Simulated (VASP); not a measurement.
A VASP 6.6.1 single-point calculation on BP

INCAR

```
ISMEAR = -1
LCHARG = .FALSE.
EDIFF = 1E-7
ICHARG = 12
LWAVE = .FALSE.
LASPH = .TRUE.
SIGMA = 0.02
NELM = 62
NBANDS = 16
GGA = PE
ISIF = 2
LREAL = .FALSE.
NSW = 0
ENCUT = 520
PREC = Accurate
IBRION = -1
```

KPOINTS

```
KPOINTS created by Atomic Simulation Environment
0
Gamma
12 12 6
0 0 0
```

POSCAR

```
B  P
 1.0000000000000000
     3.1748589795614675    0.0000000000000000    0.0000000000000000
    -1.5874294897807337    2.7495085297333706    0.0000000000000000
     0.0000000000000000    0.0000000000000000    5.2977210319000001
 B   P
   2   2
Cartesian
  0.0000000000000001  1.8330056864889137  0.0033923152710528
  1.5874294897807337  0.9165028432444569  2.6522528312210523
  0.0000000000000001  1.8330056864889137  1.9832530716914472
  1.5874294897807337  0.9165028432444569  4.6321135876414479
```

The recommended PBE PAW datasets give the neutral cell 16 valence electrons.

Command

```
mpirun -np 1 vasp_std
```

OSZICAR

```
N       E                     dE             d eps       ncg     rms          rms(c)
DAV:   1     0.327722550794E+02    0.32772E+02   -0.68285E+03  2432   0.883E+02
DAV:   2    -0.249862606208E+02   -0.57759E+02   -0.52580E+02  3480   0.157E+02
DAV:   3    -0.272563601752E+02   -0.22701E+01   -0.22593E+01  3352   0.287E+01
DAV:   4    -0.272719498864E+02   -0.15590E-01   -0.15587E-01  3032   0.288E+00
DAV:   5    -0.272721352312E+02   -0.18534E-03   -0.18534E-03  3360   0.302E-01
DAV:   6    -0.272721382222E+02   -0.29910E-05   -0.29910E-05  3064   0.386E-02
DAV:   7    -0.272721382796E+02   -0.57399E-07   -0.57367E-07  3360   0.496E-03
   1 F= -.27272138E+02 E0= -.27272138E+02  d E =-.199127E-10
```

From OUTCAR

```
k-points           NKPTS =     76   k-points in BZ     NKDIM =     76   number of bands    NBANDS=     16

   NELECT =      16.0000    total number of electrons

   dimension x,y,z NGX =    24 NGY =   24 NGZ =   40
   dimension x,y,z NGXF=    48 NGYF=   48 NGZF=   80

  energy-cutoff  :      520.00
  volume of cell :       46.25
      direct lattice vectors                 reciprocal lattice vectors
     3.174858980  0.000000000  0.000000000     0.314974620  0.181850682  0.000000000
    -1.587429490  2.749508530  0.000000000     0.000000000  0.363701363  0.000000000
     0.000000000  0.000000000  5.297721032     0.000000000  0.000000000  0.188760411

 k-points in reciprocal lattice and weights: KPOINTS created by Atomic Simulation Env
   0.00000000  0.00000000  0.00000000       0.001
   0.08333333 -0.00000000  0.00000000       0.007
   0.16666667  0.00000000  0.00000000       0.007
   0.25000000  0.00000000  0.00000000       0.007
   0.33333333  0.00000000  0.00000000       0.007
   0.41666667  0.00000000  0.00000000       0.007
   0.50000000  0.00000000  0.00000000       0.003
   0.08333333  0.08333333  0.00000000       0.007
   ...

 E-fermi :   7.0887

 k-point     1 :       0.0000    0.0000    0.0000
  band No.  band energies     occupation
      1      -8.5311      2.00000
      2      -5.3772      2.00000
      3      -2.1328      2.00000
      4       4.8547      2.00000
      5       4.8547      2.00000
      6       6.3916      2.00000
      7       6.7224      2.00000
      8       6.7224      2.00000
      9      10.3265      0.00000
     10      10.3265      0.00000
     11      10.4941      0.00000
     12      10.5267      0.00000
     13      13.1528      0.00000
     14      13.1528      0.00000
     15      14.7126      0.00000
     16      17.0116      0.00000

 k-point     2 :       0.0833   -0.0000    0.0000
  band No.  band energies     occupation
      1      -8.4186      2.00000
      2      -5.2706      2.00000
      3      -2.0413      2.00000
      4       4.1682      2.00000
      5       4.6317      2.00000
      6       6.1874      2.00000
      7       6.2517      2.00000
      8       6.5415      2.00000
      9      10.1416      0.00000
     10      10.6290      0.00000
     11      10.6796      0.00000
     12      11.1203      0.00000
     13      13.1493      0.00000
     14      13.5450      0.00000
     15      15.0823      0.00000
     16      16.1509      0.00000

 k-point     3 :       0.1667    0.0000    0.0000
  band No.  band energies     occupation
      1      -8.0836      2.00000
      2      -4.9554      2.00000
      3      -1.7816      2.00000
      4       2.7103      2.00000
      5       4.1261      2.00000
      6       4.9232      2.00000
      7       5.8333      2.00000
      8       6.1057      2.00000
      9       9.7456      0.00000
     10      10.9957      0.00000
     11      11.3031      0.00000
     12      12.2918      0.00000
     13      13.0345      0.00000
     14      14.5630      0.00000
     15      14.9939      0.00000
     16      16.1248      0.00000

 ...

  Total        4.1153611      4.1153611      3.3528023      0.0000000      0.0000000      0.0000000
  in kB      142.5771523    142.5771523    116.1582149      0.0000000      0.0000000      0.0000000
  external PRESSURE =     133.7708398 kB  Pullay stress =       0.0000000 kB

 POSITION                                       TOTAL-FORCE (eV/Angst)
 -----------------------------------------------------------------------------------
      0.00000      1.83301      0.00339        -0.000000      0.000000     -0.065912
      1.58743      0.91650      2.65225         0.000000     -0.000000     -0.065912
      0.00000      1.83301      1.98325        -0.000000      0.000000      0.065912
      1.58743      0.91650      4.63211         0.000000      0.000000      0.065912
 -----------------------------------------------------------------------------------
    total drift:                                0.000000      0.000000      0.008408

  FREE ENERGIE OF THE ION-ELECTRON SYSTEM (eV)
  ---------------------------------------------------
  free  energy   TOTEN  =       -27.2721382796 eV

  energy  without entropy=      -27.2721382795  energy(sigma->0) =      -27.27213828
```

It converged. Results: gap between bands v and c on the k mesh 1.98 eV; least direct gap on the k mesh 3.60 eV; pressure 13.4 GPa; largest force 0.07 eV/Å. Band v is the last that the valence electrons fill when counted band by band, and c is the next.

These settings aren't sound, so the numbers aren't properties of the crystal.

The fault: density file missing or never updated.

On sound settings PBE gives a gap of 0.96 eV on its mesh and a pressure of 2.6 GPa for the intended cell. This run's energy (σ→0) differs from it by -365 meV an atom.

The run took about 20 s on one core of a shared host (Intel Xeon Platinum 8488C) and held 0.16 GiB at most.
